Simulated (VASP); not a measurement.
# Fe: screened Coulomb integrals in the open shell of a free atom (constrained RPA), by potentials

Fe, atom in box, 1 atom in the cell.

| Potentials | Screened Coulomb integral, mean over all pairs of the shell (eV) | Time (s) |
|---|---|---|
| Fe_GW | 11.16 | 260 |
| Fe_sv_GW | 11.08 | 253 |

Limits: the target levels lie only 0.03 eV from the next one, so the choice of the group is open; the atom sits in a small periodic box, whose images bear on all the integrals, and no larger one was tried.

## Input of the first row

INCAR.step1:
```
  ENCUT = 420
  PREC = Accurate
  ISMEAR = -1
  SIGMA = 0.1
  LASPH = T
  EDIFF = 1E-7
  GGA = PE
  ALGO = Normal
  NELM = 150
  LWAVE = T
  LCHARG = F
```

INCAR.step2, as INCAR.step1 but for:
```
- ALGO = Normal
- NELM = 150
+ ALGO = Exact
+ NELM = 1
+ NBANDS = 154
+ LOPTICS = T
```

INCAR.step3:
```
  ENCUT = 420
  PREC = Accurate
  ISMEAR = -1
  SIGMA = 0.1
  LASPH = T
  GGA = PE
  ALGO = CRPA
  NBANDS = 156
  ENCUTGW = 100
  PRECFOCK = Fast
  LOCALIZED_BASIS = BLOCH
  LWAVE = F
  LCHARG = F
  NCRPA_BANDS = 1 2 3 4 5
  NTARGET_STATES = 1 2 3 4 5
```

INCAR.step4, as INCAR.step3 but for:
```
- NCRPA_BANDS = 1 2 3 4 5
```

KPOINTS:
```
k-points
0
Gamma
  1 1 1
```

POSCAR:
```
Fe
1.0
    7.5000000000      0.0000000000      0.0000000000
    0.0000000000      7.5000000000      0.0000000000
    0.0000000000      0.0000000000      7.5000000000
Fe
1
Direct
    0.5000000000      0.5000000000      0.5000000000
```

Commands (each step's output is kept before the next begins):
```
cat potpaw_PBE.64/Fe_GW/POTCAR > POTCAR
cp INCAR.step1 INCAR
mpirun -np 4 vasp_std > vasp.out
cp INCAR.step2 INCAR
mpirun -np 4 vasp_std > vasp.out
cp INCAR.step3 INCAR
mpirun -np 4 vasp_std > vasp.out
rm WFULL*.tmp
cp INCAR.step4 INCAR
mpirun -np 4 vasp_std > vasp.out
```

Changes of the last row against the first:
```
(step 2)
- NBANDS = 154
+ NBANDS = 158
(step 3)
- NBANDS = 156
- NCRPA_BANDS = 1 2 3 4 5
- NTARGET_STATES = 1 2 3 4 5
+ NBANDS = 160
+ NCRPA_BANDS = 5 6 7 8 9
+ NTARGET_STATES = 5 6 7 8 9
(step 4)
- NBANDS = 156
- NTARGET_STATES = 1 2 3 4 5
+ NBANDS = 160
+ NTARGET_STATES = 5 6 7 8 9
- cat potpaw_PBE.64/Fe_GW/POTCAR > POTCAR
+ cat potpaw_PBE.64/Fe_sv_GW/POTCAR > POTCAR
```

VASP 6.6.1 took 260 s on 4 cores (Intel Xeon Platinum 8259CL @ 2.50GHz (Skylake/Cascade Lake)), a shared host.
